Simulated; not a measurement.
All numbers below come from DFT PBE, scalar-relativistic, plane waves, PAW. Settings: cutoff 420 eV, Γ-centred meshes spaced at most about 0.3 Å⁻¹, and about 0.25 Å⁻¹ or finer for metals (2π included), Gaussian smearing. No spin polarisation.

Each guess is relaxed in cell and atoms at zero pressure, on a coarse mesh first where it starts far from rest and then on a converged one. The steps can't lower the symmetry of the start, but it can rise. Energies are static (0 K, no zero-point motion).

Two unrelaxed guesses for Ge₃SbSe:

A.

```
Ge Sb Se
1.0
     4.87566    0.00000    0.00000
     0.00000    4.87566    0.00000
     0.00000    0.00000    4.81049
Ge Sb Se
3 1 1
Direct
  0.00000 0.50000 0.00000
  0.50000 0.00000 0.00000
  0.00000 0.00000 0.00000
  0.00000 0.00000 0.50000
  0.50000 0.50000 0.50000
```

B.

```
Ge Sb Se
1.0
     2.59538   -4.59649    0.00000
     2.59538    4.59649    0.00000
     0.00000    0.00000    5.40533
Ge Sb Se
3 1 1
Direct
  0.78496 0.21504 0.00000
  0.21504 0.78496 0.00000
  0.50000 0.50000 0.50000
  0.00000 0.00000 0.00000
  0.50000 0.50000 0.00000
```

**Question.** Where do they end, and which end is lower?

**Answer.** B ends lower, by 67 meV/atom. A: P4/mmm at 22.9 Å³/atom → P4/mmm at 26.8 Å³/atom; B: Cmmm at 25.8 Å³/atom → Cmmm at 32.5 Å³/atom. Counting Ge or Sb atoms around Se (for each partner element, those within 1.25 times its shortest distance or 1.15 times the sum of covalent radii, where it is the nearest in units of that sum or under 1.3; the shortest distance is added where it is long for a bond), the end of A has Se 4 from 3.4 Å and the end of B has Se 6. The end of A holds Ge–Ge nets (shortest 2.43 Å); in the end of B the shortest Ge–Ge distance is 2.78 Å, near bonding range too. End of A. Conventional cell: a = 4.867 Å, c = 5.663 Å. Ge on a site of symmetry mmm is surrounded by 2 Ge at 2.43 Å, 4 Ge at 3.44 Å, 4 Sb at 3.73 Å and 4 Se at 3.73 Å; Sb has 2 Ge at 2.83 Å, 4 Se at 3.44 Å and 8 Ge at 3.73 Å; Se is surrounded by 4 Sb at 3.44 Å and 8 Ge at 3.73 Å; 1 more site not described. End of B. Conventional cell: a = 5.551 Å, b = 11.137 Å, c = 5.260 Å. Ge on a site of symmetry m2m is surrounded by 1 Sb at 2.76 Å, 2 Ge at 2.78 Å and 1 Se at 2.81 Å; Sb is surrounded by 2 Ge at 2.76 Å and 2 Se at 2.78 Å; Se is surrounded by 2 Ge at 2.63 Å, 2 Sb at 2.78 Å and 2 Ge at 2.81 Å; 1 more site not described.

Ends held by symmetry can be saddle points. Neither end is the lowest form computed: that has space group P4mm (No. 99) and lies 0.38 eV/atom below the better end. Even the lowest of the cells shown lies +0.63 eV/atom against the elements. Spin–orbit coupling, which can matter for Sb, is left out. Some types were kept out of the candidates beforehand, so the set may lack a known form.
